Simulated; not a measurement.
The calculation used DFT PBE, scalar-relativistic, plane waves, PAW. Settings: cutoff 420 eV, Γ-centred meshes spaced at most about 0.3 Å⁻¹, and about 0.25 Å⁻¹ or finer for metals (2π included), Gaussian smearing. No spin polarisation.

Temperature and zero-point effects are left out.

Two relaxed structures of Zr₃ZnN₂:

A.

```
CELL_PARAMETERS angstrom
2.85409 -6.16343 0.00000
2.85409 6.16343 0.00000
0.00000 0.00000 3.07830
ATOMIC_POSITIONS crystal
Zr 0.78830 0.21170 0.00000
Zr 0.21170 0.78830 0.00000
Zr 0.50000 0.50000 0.50000
Zn 0.00000 0.00000 0.00000
N 0.50000 0.00000 0.50000
N 0.00000 0.50000 0.50000
```

B.

```
CELL_PARAMETERS angstrom
5.96676 0.00000 0.00000
-2.98338 5.16736 0.00000
0.00000 0.00000 3.04021
ATOMIC_POSITIONS crystal
Zr 0.50000 0.50000 0.50000
Zr 0.50000 0.00000 0.50000
Zr 0.00000 0.50000 0.50000
Zn 0.00000 0.00000 0.00000
N 0.66667 0.33333 0.00000
N 0.33333 0.66667 0.00000
```

Problem. Which is lower in energy, and by how much?

Solution. B is lower, by 191 meV/atom. A has space group Cmmm (No. 65), 18.1 Å³/atom and no gap on its mesh; B has space group P6/mmm (No. 191), 15.6 Å³/atom and no gap. Counting N atoms around Zn and Zr (those within 1.25 times the shortest such distance or 1.15 times the sum of covalent radii, 1.27 where that leaves under three; the shortest distance is added where it exceeds 1.18 times the sum of covalent radii; a slash parts the counts of unlike sites), A has Zr 4/4 from 3.4 Å, Zn 8 from 3.7 Å and B has Zr 4, Zn 6 from 3.4 Å. The denser one is the lower, and pressure would at first widen the difference. Both come from invented guesses. The lowest form computed isn't among them: it has space group P6/mmm (No. 191), 15.9 Å³/atom and lies 44 meV/atom below the best shown.

Cells relaxed within their symmetry can be saddle points. Some structure types and database cells were kept out of the candidates from the start, so a known form may be missing.
